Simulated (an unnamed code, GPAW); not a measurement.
## A Na chain with CO on top of one atom: transmission at several levels

How well does a Na chain with CO on top of one atom conduct at low bias, and how far do basis and functional move the answer?

Method: unnamed-code plane waves; Landauer transmission by layers, zero bias, in the first sound run; inputs show where later runs differ, in GPAW 26.7.0 and the unnamed code.

This is a report of a sequence of runs, with most program output left out.

### 1. The starting structure

The cell holds 15 atoms: 13 Na, 1 C and 1 O. Its edges and angles: a = 9.000 Å, b = 9.000 Å, c = 42.900 Å, α = 90.0°, β = 90.0°, γ = 90.0°. Regions: left lead, 6 atoms (6 Na); channel, 3 atoms (1 Na, 1 C and 1 O); right lead, 6 atoms (6 Na). Vacuum lies along a and b. The structure is stacked along c, and the current runs across the ab planes.

### 2. Plane-wave reference (LDA)

Plane waves give the reference curve, free of the bias of atom-centred orbitals.

File input.yaml:

```yaml
crystal:
  lattice:
    - [9.0, 0.0, 0.0]
    - [0.0, 9.0, 0.0]
    - [0.0, 0.0, 42.9]
  atoms:
    - { symbol: Na, position: [0.5, 0.5, 0.0384615385] }
    - { symbol: Na, position: [0.5, 0.5, 0.1153846154] }
    - { symbol: Na, position: [0.5, 0.5, 0.1923076923] }
    - { symbol: Na, position: [0.5, 0.5, 0.2692307692] }
    - { symbol: Na, position: [0.5, 0.5, 0.3461538462] }
    - { symbol: Na, position: [0.5, 0.5, 0.4230769231] }
    - { symbol: Na, position: [0.5, 0.5, 0.5] }
    - { symbol: C, position: [0.727133333, 0.5, 0.5] }
    - { symbol: O, position: [0.856022222, 0.5, 0.5] }
    - { symbol: Na, position: [0.5, 0.5, 0.5769230769] }
    - { symbol: Na, position: [0.5, 0.5, 0.6538461538] }
    - { symbol: Na, position: [0.5, 0.5, 0.7307692308] }
    - { symbol: Na, position: [0.5, 0.5, 0.8076923077] }
    - { symbol: Na, position: [0.5, 0.5, 0.8846153846] }
    - { symbol: Na, position: [0.5, 0.5, 0.9615384615] }
kpoints:
  mp_grid: { grid: [1, 1, 2] }
hamiltonian:
  xc: lda
scf:
  occupations: { method: fermi_dirac, width: 0.1 }
output:
  transmission:
    leads: [[0, 1]]
    e_range: [-3, 3]
    de: 0.075
    kmesh: [1, 1]
    reduced_basis: true
  write_potential: true
  write_density: true
  volumetric_format: npy
  elf: true
```

The run is started by

```
$ dft run input.yaml --threads 2 --pin off --max-ram 4096MiB --backend cpu --events-out ev --progress --plain --runs-dir out
```

The job ended after 32 min (2 threads of Arm Neoverse V2, shared host; peak memory 3.2 GiB).

This run has no spin polarisation although its electron count is odd.

This step gave:

```yaml
free_energy: -19852.9536 eV
smearing_term_ts: 0.3086 eV
symmetry_operations: 4
lead_level: 0 eV from the Fermi level
transmission_at_the_fermi_level_one_spin: 9.78e-4
open_channels_of_the_lead_at_the_fermi_level_one_spin: 1
step_of_the_potential_along_the_lead: 9.2 meV
offset_of_the_lead: 0 Å
```

One spin. The transmission, zone mean by energy, zero at the Fermi level:

| energy (eV) | transmission, zone mean |
| --- | --- |
| -3.0000 | 0 |
| -2.7750 | 0 |
| -2.4750 | 0 |
| -2.2500 | 0 |
| -2.0250 | 0 |
| -1.7250 | 0 |
| -1.5000 | 0 |
| -1.2750 | 0 |
| -0.9750 | 0 |
| -0.7500 | 0.00439 |
| -0.5250 | 0.0134 |
| -0.2250 | 0.0143 |
| 0.0000 | 9.8e-4 |
| 0.2250 | 0.0199 |
| 0.5250 | 0.200 |
| 0.7500 | 0.428 |
| 0.9750 | 0.603 |
| 1.2750 | 0.715 |
| 1.5000 | 0.738 |
| 1.7250 | 0.728 |
| 2.0250 | 1.08 |
| 2.1000 | 1.11 |
| 2.2500 | 1.25 |
| 2.4750 | 1.26 |
| 2.7750 | 2.60 |
| 3.0000 | 3.02 |

One spin. Open channels, zone mean against energy, zero at the Fermi level:

energy (eV), open channels, zone mean and a bar:
```
    -3.00       0.00 
    -2.85       0.00 
    -2.70       0.00 
    -2.55       0.00 
    -2.33       0.00 
    -2.17       0.00 
    -2.02       0.00 
    -1.88       0.00 
    -1.73       0.00 
    -1.57       0.00 
    -1.35       0.00 
    -1.20       0.00 
    -1.05       0.00 
    -0.90       0.00 
    -0.75       1.00 ########
    -0.60       1.00 ########
    -0.38       1.00 ########
    -0.23       1.00 ########
    -0.07       1.00 ########
     0.00       1.00 ########
     0.07       1.00 ########
     0.23       1.00 ########
     0.38       1.00 ########
     0.60       1.00 ########
     0.75       1.00 ########
     0.90       1.00 ########
     1.05       1.00 ########
     1.20       1.00 ########
     1.35       1.00 ########
     1.57       1.00 ########
     1.73       1.00 ########
     1.88       3.00 ######################
     2.02       3.00 ######################
     2.17       3.00 ######################
     2.33       2.00 ###############
     2.55       3.00 ######################
     2.70       3.00 ######################
     2.85       3.00 ######################
     3.00       4.00 ##############################
```

Crystal 0, spin -, k parallel (0, 0); distinct values, listed up to 1.5 1/Å. Table of Im kz of the slowest decaying states by energy, zero at the Fermi level:

```csv
energy (eV),decay 1 (Å⁻¹),decay 2 (Å⁻¹),decay 3 (Å⁻¹),decay 4 (Å⁻¹)
-3.000,0.725,1.15,1.19,1.27
-2.475,0.630,1.08,1.13,1.21
-2.025,0.535,1.02,1.08,1.16
-1.500,0.394,0.951,1.02,1.10
-0.975,0.149,0.872,0.951,1.03
-0.525,0.799,0.889,0.976,1.13
0.000,0.703,0.810,0.902,1.07
0.525,0.592,0.722,0.823,1.00
0.975,0.478,0.637,0.747,0.941
1.500,0.292,0.520,0.648,0.864
2.025,0.366,0.532,0.781,0.856
2.475,0.0538,0.129,0.406,0.701
3.000,0.163,0.594,0.689,0.737
```

Crystal 0, spin -, k parallel (0, 0). Table of Re kz of states that move upwards by energy, zero at the Fermi level:

| energy (eV) | channel 1 (Å⁻¹) | channel 2 (Å⁻¹) | channel 3 (Å⁻¹) | channel 4 (Å⁻¹) |
| --- | --- | --- | --- | --- |
| -3.00 | - | - | - | - |
| -2.77 | - | - | - | - |
| -2.55 | - | - | - | - |
| -2.25 | - | - | - | - |
| -2.02 | - | - | - | - |
| -1.80 | - | - | - | - |
| -1.57 | - | - | - | - |
| -1.35 | - | - | - | - |
| -1.05 | - | - | - | - |
| -0.82 | 0.126 | - | - | - |
| -0.60 | 0.271 | - | - | - |
| -0.38 | 0.363 | - | - | - |
| -0.15 | 0.436 | - | - | - |
| 0.00 | 0.479 | - | - | - |
| 0.15 | 0.518 | - | - | - |
| 0.38 | 0.573 | - | - | - |
| 0.60 | 0.623 | - | - | - |
| 0.82 | 0.669 | - | - | - |
| 1.05 | 0.713 | - | - | - |
| 1.35 | 0.769 | - | - | - |
| 1.57 | 0.810 | - | - | - |
| 1.80 | 0.850 | - | - | - |
| 2.02 | 0.241 | 0.241 | 0.894 | - |
| 2.25 | 0.345 | 0.345 | - | - |
| 2.55 | 0.0564 | 0.448 | 0.448 | - |
| 2.77 | 0.250 | 0.512 | 0.512 | - |
| 3.00 | -0.926 | 0.349 | 0.569 | 0.569 |

The electrostatic potential energy of an electron (with the applied field's), less the Fermi level, planar mean oscillates, so the rows of the table below give means over windows of 3.28 Å about each position, cut where the curve ends. Its maxima inside the range that stand out by 2 % of the span (Å: eV): 3.3: 3.03, 6.6: 3.03, 10.0: 3.03, 13.1: 3.03, 16.5: 3.05, 19.7: 3.01, 23.2: 3.01, 26.4: 3.05, 29.8: 3.03, 32.9: 3.03, 36.3: 3.03, 39.6: 3.03. Its minima: 1.6: 1.68, 4.9: 1.69, 8.2: 1.69, 11.6: 1.72, 14.9: 1.67, 18.2: 1.75, 21.4: -0.377, 24.7: 1.75, 28.0: 1.67, 31.3: 1.72, 34.7: 1.69, 38.0: 1.69, 41.3: 1.68.

Electrostatic potential energy of an electron (with the applied field's), less the Fermi level, planar mean against z; means over each step:

z (Å), electrostatic potential energy of an electron (with the applied field's), less the Fermi level, planar mean (eV) and a bar from the least value:
```
     1.64       2.57 ############################
     4.92       2.57 ############################
     8.20       2.56 ############################
    11.48       2.58 #############################
    14.76       2.56 ############################
    18.04       2.61 ##############################
    21.32       1.91 
    24.60       2.60 ##############################
    27.88       2.56 ############################
    31.16       2.58 #############################
    34.44       2.56 ############################
    37.72       2.57 ############################
    41.00       2.57 ############################
```

The valence density, planar mean oscillates, so the rows of the table below give means over windows of 3.28 Å about each position, cut where the curve ends. Its maxima inside the range that stand out by 2 % of the span (Å: e/Å³): 1.6: 0.142, 4.9: 0.141, 8.2: 0.139, 11.6: 0.138, 14.9: 0.140, 18.2: 0.142, 21.4: 0.262, 24.7: 0.142, 28.0: 0.140, 31.3: 0.138, 34.7: 0.139, 38.0: 0.141, 41.3: 0.142. Its minima: 3.3: 0.00426, 6.7: 0.00429, 9.8: 0.00424, 13.4: 0.00429, 16.4: 0.00422, 19.5: 0.00461, 23.4: 0.00461, 26.5: 0.00422, 29.5: 0.00429, 33.1: 0.00424, 36.2: 0.00429, 39.6: 0.00426.

Valence density, planar mean against z; means over each step:

z (Å), valence density, planar mean (e/Å³) and a bar from the least value:
```
     1.64      0.034 
     4.92      0.034 
     8.20      0.034 
    11.48      0.034 
    14.76      0.034 
    18.04      0.034 
    21.32      0.071 ##############################
    24.60      0.034 
    27.88      0.034 
    31.16      0.034 
    34.44      0.034 
    37.72      0.034 
    41.00      0.034
```

Electrostatic potential energy in the ca plane at fractional y = 0.500, with atoms of Na and C and O within 0.2 Å of it. With pseudopotentials it is smooth inside the atoms' cores, unlike the true potential.

Ten even steps from '0' (-48 eV) to '9' (1 eV), each cell a mean:
```
99999999999999999999999999999999999999999999
99999999999999999999975799999999999999999999
99999999999999999999820279999999999999999999
99999999999999999999710069999999999999999999
99999999999999999999830279999999999999999999
99999999999999999999720169999999999999999999
99999999999999999999700069999999999999999999
99999999999999999999841489999999999999999999
99999999999999999999988899999999999999999999
99877889999887889999887889999887789999887789
98731489999731479999741378999741378999841368
98500178998600068998600058998610058998710048
98610278998610278998710168998720168999720158
99865689999865689999864689999865689999875589
99988899999988899999988899999988899999988899
99999999999999999999999999999999999999999999
99999999999999999999999999999999999999999999
99999999999999999999999999999999999999999999
99999999999999999999999999999999999999999999
99999999999999999999999999999999999999999999
99999999999999999999999999999999999999999999
99999999999999999999999999999999999999999999
99999999999999999999999999999999999999999999
99999999999999999999999999999999999999999999
```
Columns run along c (16.0 Å, from fractional 0.31 to 0.69 of the cell; values clipped at the 3rd and 97th percentile), rows up along a (9.0 Å). Atoms in or near the plane, at fractional coordinates: Na at (0.35, 0.50), Na at (0.42, 0.50), Na at (0.50, 0.50), C at (0.50, 0.73), O at (0.50, 0.86), Na at (0.58, 0.50), Na at (0.65, 0.50).

Valence density in the ca plane at fractional y = 0.500, with atoms of Na and C and O within 0.2 Å of it. It is the smooth field of the valence electrons, not physical close to the nuclei.

Ten steps, logarithmic in the rise over the least value, from '0' (0 e/Å³) to '9' (17 e/Å³), each cell a mean:
```
00000000000000000000011100000000000000000000
00000000000000000000245420000000000000000000
00000000000000000001367641000000000000000000
00000000000000000001468741000000000000000000
00000000000000000001357631000000000000000000
00000000000000000001355531000000000000000000
00000000000000000001345431000000000000000000
00000000000000000001245431000000000000000000
00000000000000000000123321000000000000000000
00012100000012100000123210000012100000012200
00367510000267620000267620000257620000157630
01589830000489830000389840000389941000279951
00489720000379730000379730000279830000269841
00145310000145310000135310000135410000035410
00000000000000000000000000000000000000000000
00000000000000000000000000000000000000000000
00000000000000000000000000000000000000000000
00000000000000000000000000000000000000000000
00000000000000000000000000000000000000000000
00000000000000000000000000000000000000000000
00000000000000000000000000000000000000000000
00000000000000000000000000000000000000000000
00000000000000000000000000000000000000000000
00000000000000000000000000000000000000000000
```
Columns run along c (16.0 Å, from fractional 0.31 to 0.69 of the cell), rows up along a (9.0 Å). Atoms in or near the plane, at fractional coordinates: Na at (0.35, 0.50), Na at (0.42, 0.50), Na at (0.50, 0.50), C at (0.50, 0.73), O at (0.50, 0.86), Na at (0.58, 0.50), Na at (0.65, 0.50).

ELF in the ca plane at fractional y = 0.500, with atoms of Na and C and O within 0.2 Å of it. It is the smooth field of the valence electrons, not physical close to the nuclei.

Values, 13 rows by 16 columns, each cell a mean:
```
0.13 0.09 0.10 0.17 0.15 0.00 0.08 0.66 0.79 0.28 0.00 0.06 0.20 0.12 0.09 0.11
0.31 0.23 0.24 0.37 0.36 0.02 0.10 0.73 0.72 0.35 0.00 0.19 0.42 0.28 0.23 0.27
0.65 0.54 0.56 0.70 0.72 0.15 0.07 0.59 0.69 0.23 0.05 0.53 0.75 0.62 0.53 0.60
0.82 0.56 0.74 0.89 0.75 0.43 0.25 0.69 0.56 0.48 0.26 0.65 0.86 0.84 0.58 0.71
0.54 0.08 0.38 0.78 0.15 0.18 0.36 0.72 0.77 0.47 0.28 0.10 0.50 0.70 0.10 0.24
0.25 0.45 0.19 0.44 0.35 0.26 0.28 0.19 0.31 0.21 0.19 0.45 0.22 0.38 0.39 0.24
0.25 0.47 0.27 0.32 0.44 0.38 0.27 0.35 0.46 0.23 0.25 0.47 0.25 0.30 0.46 0.35
0.29 0.31 0.19 0.53 0.23 0.18 0.55 0.15 0.28 0.39 0.25 0.31 0.24 0.46 0.26 0.16
0.66 0.17 0.52 0.86 0.32 0.44 0.90 0.27 0.11 0.73 0.70 0.25 0.66 0.78 0.20 0.38
0.81 0.63 0.73 0.87 0.87 0.92 0.91 0.60 0.48 0.82 0.94 0.88 0.88 0.80 0.63 0.73
0.55 0.44 0.46 0.63 0.79 0.80 0.50 0.20 0.16 0.36 0.71 0.83 0.70 0.52 0.43 0.50
0.23 0.17 0.18 0.30 0.48 0.25 0.02 0.00 0.00 0.00 0.11 0.45 0.38 0.21 0.16 0.20
0.11 0.08 0.08 0.15 0.18 0.02 0.01 0.15 0.23 0.04 0.00 0.12 0.18 0.10 0.07 0.10
```
Columns run along c (16.0 Å, from fractional 0.31 to 0.69 of the cell), rows up along a (9.0 Å). Atoms in or near the plane, at fractional coordinates: Na at (0.35, 0.50), Na at (0.42, 0.50), Na at (0.50, 0.50), C at (0.50, 0.73), O at (0.50, 0.86), Na at (0.58, 0.50), Na at (0.65, 0.50).

T at the Fermi level is 9.8e-4 of 1 open channels a spin.

### 3. Double-zeta polarised basis

Localised orbitals split the wire into layers that couple to their neighbours alone, which is what the Green's function method needs; double zeta with polarisation is the usual level for numbers.

This step: GPAW LCAO, PAW setups; Landauer transmission from Green's functions with principal layers (ASE), zero bias (GPAW 26.7.0).

File run.py:

```python
import json
import numpy as np
from ase import Atoms
from ase.transport.calculators import TransportCalculator
from gpaw import GPAW, FermiDirac
from gpaw.lcao.tools import get_lcao_hamiltonian
from scipy.linalg import eigh

# The junction with lead layers at both ends, along the third cell vector
device = Atoms(
    ['Na', 'Na', 'Na', 'Na', 'Na', 'Na', 'Na', 'C', 'O', 'Na', 'Na', 'Na', 'Na', 'Na', 'Na'],
    positions=[
        [4.50000, 4.50000, 1.65000],
        [4.50000, 4.50000, 4.95000],
        [4.50000, 4.50000, 8.25000],
        [4.50000, 4.50000, 11.55000],
        [4.50000, 4.50000, 14.85000],
        [4.50000, 4.50000, 18.15000],
        [4.50000, 4.50000, 21.45000],
        [6.54420, 4.50000, 21.45000],
        [7.70420, 4.50000, 21.45000],
        [4.50000, 4.50000, 24.75000],
        [4.50000, 4.50000, 28.05000],
        [4.50000, 4.50000, 31.35000],
        [4.50000, 4.50000, 34.65000],
        [4.50000, 4.50000, 37.95000],
        [4.50000, 4.50000, 41.25000]],
    cell=[[9.0, 0.0, 0.0], [0.0, 9.0, 0.0], [0.0, 0.0, 42.9]],
    pbc=True)

# One principal layer of the lead: the first 4 atoms of the device
lead = Atoms(
    ['Na', 'Na', 'Na', 'Na'],
    positions=[
        [4.50000, 4.50000, 1.65000],
        [4.50000, 4.50000, 4.95000],
        [4.50000, 4.50000, 8.25000],
        [4.50000, 4.50000, 11.55000]],
    cell=[[9.0, 0.0, 0.0], [0.0, 9.0, 0.0], [0.0, 0.0, 13.2]],
    pbc=True)

settings = dict(mode='lcao', basis='dzp', xc='PBE', h=0.18,
                occupations=FermiDirac(0.1), maxiter=250,
                mixer=dict(beta=0.1, nmaxold=8, weight=100.0),
                convergence=dict(density=0.0001))
energies = np.arange(-3, 3 + 1e-9, 0.075)
eta = 0.0001
n1, n2 = 1, 1
# k and -k transmit alike, so half of the mesh across the current serves
mesh = [(i, j) for i in range(n1) for j in range(n2) if (i, j) <= (-i % n1, -j % n2)]
weights = np.array([1 if (i, j) == (-i % n1, -j % n2) else 2 for i, j in mesh]) / (n1 * n2)

# [... helper functions left out ...]
fermi_lead = ground_state(lead, (1, 1, 9), 'lead.txt')
fermi_device = ground_state(device, (1, 1, 2), 'device.txt')
# [... loop over the mesh left out, but for ...]
        # Shift the lead onto the potential of the device's first layer
        shift = ((H[:, 0, 0] - H0[:, 0, 0]) / S0[0, 0]).real.mean()
# [...]
kT = 8.617333e-5 * 300
bias = [0.1, 0.2, 0.5, 1.0, 1.5, 2.0]
# [... integrals and printing left out ...]
```

The run is started by

```
$ OMP_NUM_THREADS=1 OPENBLAS_NUM_THREADS=2 python run.py
```

Numbers from this step:

| Property | Result |
| --- | --- |
| conductance | 0.01706 G₀ |
| largest coupling past the next principal layer | 4.16e-12 eV |
| largest misfit of the first principal layer | 0.05425 eV |
| shift that aligns the lead | 1.21e-4 eV |
| basis functions of the junction | 247 |
| basis functions of a principal layer | 68 |
| transmission at the Fermi level (one spin) | 0.01745 |

One spin. Table of transmission, zone mean by energy, zero at the Fermi level:

energy (eV), log10 transmission, zone mean and a bar from the least value:
```
    -3.00       -9.0 
    -2.77       -9.0 
    -2.55       -9.0 
    -2.40       -9.0 
    -2.17       -9.0 
    -1.95       -9.0 
    -1.73       -9.0 
    -1.57       -9.0 
    -1.35       -9.0 
    -1.12       -9.1 
    -0.90       -8.3 ###
    -0.82       -0.2 #############################
    -0.75       -2.1 #######################
    -0.53       -1.6 ########################
    -0.30       -1.4 #########################
    -0.07       -1.6 ########################
     0.00       -1.8 ########################
     0.07       -2.1 ######################
     0.30       -2.2 ######################
     0.53       -1.1 ##########################
     0.75       -0.6 ###########################
     0.90       -0.4 ############################
     1.12       -0.3 ############################
     1.35       -0.2 #############################
     1.57       -0.2 #############################
     1.73       -0.2 #############################
     1.95        0.0 #############################
     2.02        0.0 #############################
     2.17       -0.7 ###########################
     2.40        0.0 #############################
     2.55        0.1 #############################
     2.77        0.2 ##############################
     3.00        0.2 ##############################
```

Not self-consistent under bias; the bias window is split evenly. Table of current through one cell, from the zero-bias transmission by bias:

```
bias (V)  current through one cell, from the zero-bias transmission (μA)
   0.100                                                           0.132
   0.200                                                           0.266
   0.500                                                           0.695
   1.000                                                            1.88
   1.500                                                            5.35
   2.000                                                            13.6
```

The transmission of the three most open eigenchannels by energy, zero at the Fermi level:

```
energy (eV)  channel 1  channel 2  channel 3
      -3.00    7.2e-10    3.8e-10          0
      -2.77    7.2e-10    3.7e-10          0
      -2.55    7.3e-10    3.7e-10          0
      -2.40    7.3e-10    3.6e-10          0
      -2.17    7.3e-10    3.5e-10          0
      -1.95    7.2e-10    3.4e-10          0
      -1.73    7.2e-10    3.3e-10          0
      -1.57    7.1e-10    3.2e-10          0
      -1.35    6.9e-10    3.0e-10          0
      -1.12    6.3e-10    2.5e-10          0
      -0.90     4.8e-9    4.5e-10          0
      -0.75    0.00841    5.4e-10    5.4e-10
      -0.53     0.0226    7.7e-10    3.6e-10
      -0.30     0.0383    7.7e-10    3.0e-10
      -0.07     0.0271    7.6e-10    2.8e-10
       0.00     0.0175    7.6e-10    2.7e-10
       0.07    0.00807    7.6e-10    2.9e-10
       0.30    0.00590    7.5e-10    1.5e-10
       0.53     0.0865    7.4e-10    1.6e-10
       0.75      0.269    7.3e-10    1.5e-10
       0.90      0.400    7.3e-10    1.3e-10
       1.12      0.545    7.2e-10    1.1e-10
       1.35      0.621    7.1e-10    8.1e-11
       1.57      0.645    6.9e-10    5.6e-11
       1.73      0.642    6.9e-10    3.9e-11
       1.95      0.857      0.138     0.0296
       2.17      0.145     0.0740     1.8e-5
       2.40      0.701      0.333     2.3e-9
       2.55      0.697      0.464    5.2e-10
       2.77      0.842      0.606    3.1e-10
       3.00      0.987      0.705    4.0e-10
```

At the Fermi level T is 0.0175 against 9.8e-4 in plane waves, which used another functional. Couplings past the next layer reach 4.2e-12 eV, small enough to drop; the matrix elements of the cell's first layer differ from the bulk lead's by up to 0.054 eV. That layer keeps its own values in the calculation, and only beyond it is the lead taken as perfect. The Fermi levels of lead and junction count from different zeros of potential, one for each periodic cell; with both set to zero, the small remaining shift is what aligns them. By hand: G = 0.01706 × 77.48 μS = 1.32 μS, a resistance of 757 kΩ; at 0.1 V a linear junction would pass 0.132 μA, and the integral over the bias window gives 0.132 μA.

(Part 1 of 2 ends here.)

[Logs are printed without paths, hosts, clocks, repeated set-up lines and the standing remarks that a program may print on its own settings, such as how far it seeks lower states.]

[Hosts, paths, dates, database ids (printed as entryN), source tags and the programs' standing remarks are cut or masked in the printed files.]
